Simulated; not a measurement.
**Is this SiO structure a true minimum?**

The cell was found from a proposed guess, not taken from experiment.

The calculation used DFT PBE, scalar-relativistic, plane waves, PAW. Cutoff 420 eV; k points 12×12×12 on the computed 4-atom cell (Γ-centred); Gaussian smearing, width 0.01 eV; no spin polarisation.

The cell below (4 atoms, space group Imma (No. 74)) is relaxed within its symmetry.

```
Si O
1.0
    -2.02577    2.67446    3.20045
     2.02577   -2.67446    3.20045
     2.02577    2.67446   -3.20045
Si O
2 2
Cartesian
  0.0000 1.3372 2.2368
  2.0258 1.3372 0.9636
  0.0000 0.0000 3.2004
  2.0258 0.0000 0.0000
```

For the test a repeat of it with 8 atoms (edges 4.05, 4.64, 8.34 Å) was strained at random (σ = 1.5 % a component), the atoms were moved at random (σ = 0.05 Å), and all was relaxed again on a coarse 6×6×4 mesh (in the run’s order of axes) with 0.20 eV smearing, with no symmetry imposed.

Task: What happens?

Result: It returns, within 1 meV/atom of the unmoved cell on that mesh and with the same symmetry when read at 0.1 Å (C2 at 0.01 Å, so small strains and shifts remain). So it is stable against the distortions that fit this cell and that this random move excites. Modes that don't fit the cell aren't tested.

Wall-clock times, where recorded: PBE single point (8 atoms), 14 s; PBE cell relaxation (2 runs, 4 to 8 atoms), 1.7 to 3 min each. They ran on one thread of Arm Neoverse V2. The times give a sense of scale, and aren't a controlled comparison. The hosts were shared, and the program was a development build.
